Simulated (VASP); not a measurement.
# CdTe: forms and broadenings of the independent-particle spectrum

CdTe, F-43m (no. 216), 2 atoms in the cell. PBE, independent-particle dielectric function; PAW potentials Te, Cd (PBE set).

## Input

INCAR.step1:
```
SYSTEM = CdTe
PREC = Accurate
ENCUT = 320
ISMEAR = 0
SIGMA = 0.02
EDIFF = 1E-8
LASPH = .True.
KPAR = 4
LWAVE = .False.
LCHARG = .False.
LEPSILON = .True.
```

INCAR.step2, as INCAR.step1 but for:
```
- LWAVE = .False.
- LEPSILON = .True.
+ LWAVE = .True.
+ NBANDS = 41
```

INCAR.step3:
```
SYSTEM = CdTe
PREC = Accurate
ENCUT = 320
ISMEAR = 0
SIGMA = 0.02
EDIFF = 1E-7
LASPH = .True.
KPAR = 4
LWAVE = .False.
LCHARG = .False.
LOPTICS = .True.
NBANDS = 41
NEDOS = 2000
CSHIFT = 0.1
ALGO = None
NELM = 1
ISTART = 1
```

INCAR.step4, as INCAR.step3 but for:
```
+ LNABLA = .True.
```

INCAR.step5, as INCAR.step4 but for:
```
- LNABLA = .True.
+ LPEAD = .True.
+ IPEAD = 1
```

INCAR.step6, as INCAR.step5 but for:
```
- IPEAD = 1
+ IPEAD = 2
```

INCAR.step7 changes the same tag again: IPEAD = 4.

INCAR.step8, as INCAR.step7 but for:
```
- CSHIFT = 0.1
- LPEAD = .True.
- IPEAD = 4
+ CSHIFT = 0.01
```

INCAR.step9, as INCAR.step8 but for:
```
- CSHIFT = 0.01
+ CSHIFT = 0.03
```

INCAR.step10 changes the same tag again: CSHIFT = 0.5.

INCAR.step11, as INCAR.step10 but for:
```
- ISMEAR = 0
- CSHIFT = 0.5
+ ISMEAR = -5
+ CSHIFT = 0.1
```

INCAR.step12, as INCAR.step11 but for:
```
- ISMEAR = -5
- SIGMA = 0.02
+ ISMEAR = 0
+ SIGMA = 0.2
```

INCAR.step13, as INCAR.step12 but for:
```
- SIGMA = 0.2
+ SIGMA = 0.02
+ OMEGAMAX = 12
```

INCAR.step14, as INCAR.step13 but for:
```
- OMEGAMAX = 12
+ OMEGAMAX = 60
```

KPOINTS:
```
k-points
0
Gamma
  10 10 10
```

POSCAR:
```
CdTe
1.0
    0.0000000000      3.2050000000      3.2050000000
    3.2050000000      0.0000000000      3.2050000000
    3.2050000000      3.2050000000      0.0000000000
Te Cd
1 1
Direct
    0.7500000000      0.7500000000      0.7500000000
    0.0000000000      0.0000000000      0.0000000000
```

Commands (each step's output is kept before the next begins):
```
cat potpaw_PBE.64/Te/POTCAR potpaw_PBE.64/Cd/POTCAR > POTCAR
cp INCAR.step1 INCAR
mpirun -np 4 vasp_std > vasp.out
rm WAVECAR CHG
cp INCAR.step2 INCAR
mpirun -np 4 vasp_std > vasp.out
cp INCAR.step3 INCAR
mpirun -np 4 vasp_std > vasp.out
cp INCAR.step4 INCAR
mpirun -np 4 vasp_std > vasp.out
cp INCAR.step5 INCAR
mpirun -np 4 vasp_std > vasp.out
cp INCAR.step6 INCAR
mpirun -np 4 vasp_std > vasp.out
cp INCAR.step7 INCAR
mpirun -np 4 vasp_std > vasp.out
cp INCAR.step8 INCAR
mpirun -np 4 vasp_std > vasp.out
cp INCAR.step9 INCAR
mpirun -np 4 vasp_std > vasp.out
cp INCAR.step10 INCAR
mpirun -np 4 vasp_std > vasp.out
cp INCAR.step11 INCAR
mpirun -np 4 vasp_std > vasp.out
cp INCAR.step12 INCAR
mpirun -np 4 vasp_std > vasp.out
cp INCAR.step13 INCAR
mpirun -np 4 vasp_std > vasp.out
cp INCAR.step14 INCAR
mpirun -np 4 vasp_std > vasp.out
```

## Result

- Direct gap on the mesh (eV): 0.87
- Gap on the mesh (eV): 0.87
- Bands: 41

One ground state, settings moved in the last step alone:

| Settings | ε at zero frequency | Mean energy of the absorption, weighted by Im ε (eV) | Time (s) |
|---|---|---|---|
| longitudinal form, CSHIFT 0.1 | 9.39 | 5.05 | 2 |
| transversal form (LNABLA) | 9.62 | 5.08 | 2 |
| finite differences (LPEAD), order 1 | 8.27 | 5.27 | 4 |
| finite differences (LPEAD), order 2 | 8.68 | 5.14 | 5 |
| finite differences (LPEAD), order 4 | 8.77 | 5.12 | 8 |
| CSHIFT 0.5 | 9.05 | 5.17 | 2 |
| tetrahedron method | 8.76 | 5.15 | 2 |
| SIGMA 0.2 | 9.42 | 5.05 | 3 |
| OMEGAMAX 12, which cuts the spectrum short | 9.15 | 5.03 | 2 |
| OMEGAMAX 60 | 9.39 | 5.05 | 2 |

The mean energy covers the spectrum up to 12 eV.

On the same mesh, density-functional perturbation theory with local fields gives ε = 9.07.

Limits: Spin-orbit coupling is left out, which can matter with atoms this heavy.

VASP 6.6.1 took 147 s on 4 cores (AMD EPYC 9R45 (Zen 5)), a shared host.
